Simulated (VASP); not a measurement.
# RbCl: single point with PBE

Sheet: RbCl, a sheet with vacuum.

```xyz
2
Lattice="3.7400 0.0000 0.0000 0.0000 5.2892 0.0000 0.0000 0.0000 14.0000" Properties=species:S:1:pos:R:3 pbc="T T T"
Rb    1.8700    2.6446    7.0000
Cl    0.0000    0.0000    7.0000
```

The cell was built by a generator and needn't be a form met in nature.

The cell isn't the ideal one: thin slice cut from a crystal along (101).

| Property | Result |
| --- | --- |
| Program | VASP 6.6.1 |
| Task | single point |
| Functional | PBE |
| Potentials or basis | VASP PAW PBE potentials, release 64 (Rb_sv, Cl) |
| Cutoff | 520 eV |
| k mesh | 4 × 4 × 1 |
| Occupations | gaussian, width 0.1 eV |
| Spin | no spin polarisation |
| Dipole correction | yes |
| Further INCAR settings | ALGO = Normal; EDIFF = 1e-06; NBANDS = 15 |

* Band gap on the k mesh: 3.54 eV, direct
* Ionisation potential of the upper face: 5.03 eV

Levels at points of the mesh, in eV from the valence-band top:
```
           k point  band 5  band 6  band 7  band 8  band 9  band 10  band 11  band 12
(0.00, 0.00, 0.00)   -9.52   -0.87   -0.85    0.00    3.54     4.83     5.09     5.82
(0.50, 0.00, 0.00)   -9.52   -1.54   -1.30   -0.66    6.00     6.25     6.60     6.86
(0.00, 0.50, 0.00)   -9.37   -1.52   -0.93   -0.13    4.67     5.50     5.66     6.17
(0.50, 0.50, 0.00)   -9.59   -1.12   -0.82   -0.60    5.55     6.53     6.69     7.08
```

It took 26 s on 1 thread of Intel(R) Xeon(R) 6975P-C (Granite Rapids), on a shared host, peak memory 0.33 GiB.
